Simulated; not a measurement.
Level of theory: DFT PBE, scalar-relativistic, plane waves, PAW. All cells share a 420 eV cutoff and Γ-centred k meshes spaced at most about 0.3 Å⁻¹ (about 0.25 or finer for metals, 2π included). No spin polarisation.

All energies are static (0 K, no zero-point motion).

Two relaxed structures of Te₂As:

A.

```cif
data_structure
_symmetry_space_group_name_H-M 'P-3m1'
_symmetry_Int_Tables_number 164
_cell_length_a 4.2440
_cell_length_b 4.2440
_cell_length_c 10.8594
_cell_angle_alpha 90.000
_cell_angle_beta 90.000
_cell_angle_gamma 120.000
_cell_volume 169.39
loop_
_atom_site_label
_atom_site_type_symbol
_atom_site_symmetry_multiplicity
_atom_site_Wyckoff_symbol
_atom_site_fract_x
_atom_site_fract_y
_atom_site_fract_z
_atom_site_occupancy
Te1 Te 2 d 0.33333 0.66667 0.69056 1
Te2 Te 1 a 0.00000 0.00000 0.00000 1
Te3 Te 1 b 0.00000 0.00000 0.50000 1
As1 As 2 d 0.66667 0.33333 0.84098 1
```

B.

```cif
data_structure
_symmetry_space_group_name_H-M 'R-3m:H'
_symmetry_Int_Tables_number 166
_cell_length_a 3.9611
_cell_length_b 3.9611
_cell_length_c 18.8493
_cell_angle_alpha 90.000
_cell_angle_beta 90.000
_cell_angle_gamma 120.000
_cell_volume 256.13
loop_
_atom_site_label
_atom_site_type_symbol
_atom_site_symmetry_multiplicity
_atom_site_Wyckoff_symbol
_atom_site_fract_x
_atom_site_fract_y
_atom_site_fract_z
_atom_site_occupancy
Te1 Te 6 c 0.00000 0.00000 0.23927 1
As1 As 3 a 0.00000 0.00000 0.00000 1
```

**Question.** Which is lower in energy, and by how much?

**Answer.** They are level within the accuracy (3 meV/atom apart, with A the lower in these runs). A has space group P-3m1 (No. 164), 28.2 Å³/atom and no gap on its mesh; B has the anti-cadmium chloride type, space group R-3m (No. 166), 28.5 Å³/atom and no gap. Counting all near atoms (for each partner element, those within 1.25 times its shortest distance or 1.15 times the sum of covalent radii, where it is the nearest in units of that sum or under 1.3; a plus sign parts groups by distance over the sum of covalent radii), A has Te 6, As 6 and B has Te 3+12, As 6. Even the lower one lies +0.08 eV/atom against the reference forms of the elements (uncorrected), so neither is stable at this level. In A, around Te on a site of symmetry 3m lie 3 As at 2.94 Å and 3 Te at 3.21 Å; around Te on a site of symmetry -3m lie 6 As at 3.00 Å; As is surrounded by 6 Te at 2.94–3.00 Å; 1 more site not described. In B, Te has 3 As at 2.89 Å; As has 6 Te at 2.89 Å. Both come from invented guesses. The lowest form computed isn't among them: it has space group C2/m (No. 12), 30.4 Å³/atom and lies 32 meV/atom below the best shown.

For metals, differences of a few meV/atom aren't resolved. Weakly bound directions are ill-defined at this level, which has no dispersion term (R-3m), and this can change margins and order among such cells. These runs have no spin–orbit coupling, which can matter for Te. In R-3m an odd number of electrons in the primitive cell allows no gap without spin; a larger cell or a magnetic state could open one. Cells relaxed within their symmetry can be saddle points. Some candidate types were left out of the draw beforehand, so a known form may be missing.
